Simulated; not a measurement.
The system is CuO.

```xyz
4
Lattice="3.2880 0.0000 0.0000 -1.6440 2.8475 0.0000 0.0000 0.0000 5.3850" Properties=species:S:1:pos:R:3 pbc="T T T"
Cu    1.6440    0.9492    0.0000
Cu    0.0000    1.8983    2.6925
O     1.6440    0.9492    3.3667
O     0.0000    1.8983    0.6742
```

Measurements of this composition are mostly on another form, of space group No. 15.

- Program: an electronic-structure code
- Task: relaxation of cell and atoms
- Functional: PBE
- Potentials or basis: built-in PAW
- Cutoff: 420 eV (not typed: the program's choice for these potentials)
- k mesh: 9 × 9 × 5
- Occupations: fermi-dirac, width 0.05 eV
- Spin: no spin polarisation

At the start: volume 12.60 Å³/atom.

Question: Where does the relaxation end?

Answer: It ends after 9 steps and the volume is 11.55 Å³/atom (-8.4 %); space group P6_3mc (No. 186, to 0.05 Å).

Step by step:
| step | energy change (eV) | largest force (eV/Å) | volume (Å³) |
| --- | --- | --- | --- |
| 1 | 0.0000 | 0.0742 | 50.42 |
| 2 | -0.0982 | 0.0941 | 48.49 |
| 3 | -0.1463 | 0.1374 | 46.15 |
| 4 | -0.1496 | 0.1101 | 46.15 |
| 5 | -0.1522 | 0.0680 | 46.28 |
| 6 | -0.1529 | 0.0018 | 46.32 |
| 7 | -0.1426 | 0.0019 | 46.32 |
| 8 | -0.1433 | 0.0002 | 46.19 |
| 9 | -0.1427 | 0.0003 | 46.19 |

Final structure:
```
CELL_PARAMETERS angstrom
3.14487 0.00000 0.00000
-1.57244 2.72354 0.00000
0.00000 0.00000 5.39220
ATOMIC_POSITIONS crystal
Cu 0.66667 0.33333 0.99129
Cu 0.33333 0.66667 0.49129
O 0.66667 0.33333 0.63391
O 0.33333 0.66667 0.13391
```

Caveat: the plane-wave basis is chosen anew once the cell has moved, so the energies of steps on either side of that aren't comparable; the pressure holds a Pulay correction of +0.6 GPa for the finite cutoff; the run has no spin polarisation.

Time and hardware: the PBE cell relaxation behind this (4 atoms in its input) took 24 s of wall time on 2 threads of Arm Neoverse V2, with a peak memory of 0.32 GiB. The command was `dft run input.yaml --threads 2 --pin off --max-ram 5632MiB --backend cpu --events-out ev --progress --plain --runs-dir out`. The host was shared, so the time is rough. The program was a development build.
